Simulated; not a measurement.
Method: DFT PBE, scalar-relativistic, plane waves, PAW. All cells share a 420 eV cutoff and Γ-centred k meshes spaced at most about 0.3 Å⁻¹ (about 0.25 or finer for metals, 2π included). No spin polarisation.

Temperature and zero-point effects are left out.

Question: Order these relaxed structures of TeO₅ by energy, lowest first, with the energy over the lowest of them.
A.

```
Te O
1.0
     2.86555    1.65442    2.39769
    -2.86555    1.65442    2.39769
     0.00000   -3.30885    2.39769
Te O
1 5
Cartesian
  0.0000 0.0000 0.0000
  0.0000 0.0000 3.0046
  0.0000 0.0000 4.1884
  1.4328 0.8272 1.1988
  -1.4328 0.8272 1.1988
  0.0000 -1.6544 1.1988
```

B.

```
Te O
1.0
     5.19786    0.00000    0.00000
    -2.59893    4.50148    0.00000
     0.00000    0.00000   10.20656
Te O
2 10
Direct
  0.66667 0.33333 0.00000
  0.33333 0.66667 0.00000
  0.66667 0.33333 0.44046
  0.66667 0.33333 0.55954
  0.33333 0.66667 0.55954
  0.33333 0.66667 0.44046
  0.62140 0.62140 0.10873
  0.00000 0.62140 0.89127
  0.37860 0.00000 0.10873
  0.37860 0.37860 0.89127
  0.00000 0.37860 0.10873
  0.62140 0.00000 0.89127
```

Answer: B (0 meV/atom), A (334 meV/atom). Forms: B P-31m; A R-3m. Counting O atoms around Te (those within 1.25 times the shortest such distance or 1.15 times the sum of covalent radii, 1.27 where that leaves under three): B has Te 6; A has Te 6. B holds Te–Te nets (shortest 3.00 Å) and O–O pairs (shortest 1.22 Å, as in O₂); A holds O–O pairs (shortest 1.18 Å, as in O₂). Both come from invented guesses.

No dispersion correction is applied, so the spacing and binding between layers, chains or molecules are poorly described (P-31m), and this can change margins and order among such cells. These runs have no spin–orbit coupling, which can matter for Te. Cells relaxed within their symmetry can be saddle points. Some structure types and database cells were kept out of the candidates from the start, so a known form may be missing.
